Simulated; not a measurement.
## Ba3Rh: from a trial structure to a relaxed crystal

Level of theory: DFT PBE, scalar-relativistic, plane waves, PAW. Cutoff 420 eV, Γ-centred k mesh, Gaussian smearing, no spin polarisation in the final step.

Ba3Rh was placed on the anti-AlF3 structure type (R-3c, No. 167), with Rh in place of Al, Ba in place of F, at a guessed volume.

```
CELL_PARAMETERS angstrom
3.61361 2.08632 6.08128
-3.61361 2.08632 6.08128
0.00000 -4.17264 6.08128
ATOMIC_POSITIONS crystal
Ba 0.17750 0.32250 0.75000
Ba 0.75000 0.17750 0.32250
Ba 0.32250 0.75000 0.17750
Ba 0.82250 0.67750 0.25000
Ba 0.25000 0.82250 0.67750
Ba 0.67750 0.25000 0.82250
Rh 0.50000 0.50000 0.50000
Rh 0.00000 0.00000 0.00000
```

Steps on the 3×3×3 mesh (8 atoms). 9 of 9 steps are shown, and the free energy counts from the last. Trial steps that were taken back and renewals of the plane-wave basis can be among the rows.

```
step  ΔF (meV/atom) V (Å³/atom) P (GPa) largest force component (eV/Å)
   1          819.5        34.39    17.45                           1.138
   2          359.1        39.56     8.29                           0.755
   3          115.9        43.68     3.50                           0.506
   4           23.6        46.21     0.76                           0.153
   5           11.5        46.66    -0.20                           0.092
   6            9.2        46.35     0.04                           0.003
   7            1.3        46.35     0.35                           0.003
   8            0.1        47.94    -0.16                           0.001
   9            0.0        47.94    -0.16                           0.001
```

A final relaxation ran on a 6×6×6 mesh. The relaxed crystal, R-3c (No. 167):

Space group R-3c:H (No. 167). a = 7.730 Å, b = 7.730 Å, c = 21.948 Å, α = 90.00°, β = 90.00°, γ = 120.00°
```json
{"atom": "Ba", "site": "18e", "symmetry": ".2", "x": "0.3518", "y": "0.0000", "z": "0.2500"}
{"atom": "Rh", "site": "6b", "symmetry": "-3.", "x": "0.6667", "y": "0.3333", "z": "0.3333"}
```

```
Volume per atom          : 47.33 Å³
Density                  : 4.52 g/cm³
Energy over the elements : -0.19 eV/atom
Gap on the 6×6×6 mesh    : 0 eV (a metal)
```

Formation energies are uncorrected and refer to the elements' standard structures at the same level.

The final run used a 6×6×6 mesh on its 8-atom cell and 0.10 eV smearing. The k mesh leaves about 4 meV/atom of noise in metals.

A structure relaxed within its symmetry needn't be a true minimum.

Cost: 3 runs of about 2.5 core-minutes in all, on Intel Xeon 6975P-C (Granite Rapids) (shared hosts).